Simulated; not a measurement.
TlF, CsCl type, relaxed with r2SCAN, was run under altered settings. All numbers are computed, without spin polarisation but where a row says otherwise.

```
Tl F
1.0
     3.36008    0.00000    0.00000
     0.00000    3.36008    0.00000
     0.00000    0.00000    3.36008
Tl F
1 1
Direct
  0.00000 0.00000 0.00000
  0.50000 0.50000 0.50000
```

The base run's other keys:
```yaml
kpoints:
  mp_grid: { grid: [4, 4, 4] }
hamiltonian:
  xc: hse06
scf:
  occupations: { method: fixed }
  n_extra_bands: 4
```

It takes 11 iterations with 739 plane waves at 420 eV and 10 k points, and leaves a mean stress of +2.25 GPa. The gap over this mesh is 1.836 eV. It ran on 4 threads of Arm Neoverse N1 (shared host).

Outcomes, with energy and stress as changes against the base:
```tsv
setting	outcome	ΔF (meV/atom)	Δ mean stress (GPa)	gap on the mesh (eV)	iterations	wall time
PBE hybrid, exx coeff 1.0, unscreened	converged	–	-2.8	5.822	18	9.7 s
PBE hybrid, exx coeff 0.75, omega 0.3 1/Å	converged	–	-1.3	2.253	19	9.2 s
PBE hybrid, exx coeff 0.15, omega 0.5 1/Å	converged	–	+0.4	1.463	10	7.2 s
scf.exx.ecutfock_ratio: 4	converged	0.0	0.0	1.836	11	7 s
PBE hybrid, exx coeff -0.2, omega 0.2078 1/Å	refused	–	–	–	–	0.04 s
scf.occupations: methfessel_paxton 0.05	converged	0.0	0.0	1.836	11	7.3 s
```
A dash marks a value that wasn't obtained or can't be compared. Stress is positive in compression. The base took 7.2 s.

- PBE hybrid, exx coeff 1.0, unscreened. That is 100 % exact exchange, at all ranges, against HSE06's 25 % screened at 0.208 1/Å. The mean stress moves by -2.8 GPa and the gap on the mesh by +3.986 eV (to 5.822). Totals of different functionals aren't comparable.
- PBE hybrid, exx coeff 0.75, omega 0.3 1/Å. That is 75 % exact exchange, screened with ω = 0.3 1/Å, against HSE06's 25 % screened at 0.208 1/Å. The mean stress moves by -1.3 GPa and the gap on the mesh by +0.417 eV (to 2.253). Totals of different functionals aren't comparable.
- PBE hybrid, exx coeff 0.15, omega 0.5 1/Å. That is 15 % exact exchange, screened with ω = 0.5 1/Å, against HSE06's 25 % screened at 0.208 1/Å. The mean stress moves by +0.4 GPa and the gap on the mesh by -0.373 eV (to 1.463). Totals of different functionals aren't comparable.
- PBE hybrid, exx coeff -0.2, omega 0.2078 1/Å. It is rejected at once. Error: invalid value for `hamiltonian.xc.exx.coeff`: must be finite and in (0, 1]; got -0.2

Within 1 meV an atom, 0.1 GPa and 0.005 eV of the base stay: scf.exx.ecutfock_ratio: 4; scf.occupations: methfessel_paxton 0.05.

Spin-orbit coupling is left out, which matters wherever the heavy atoms make up the band edges.

The program warns that its thresholds are loose for a hybrid's stress.

The meshes of the hybrids are coarse, so their gaps aren't converged to the digits shown.
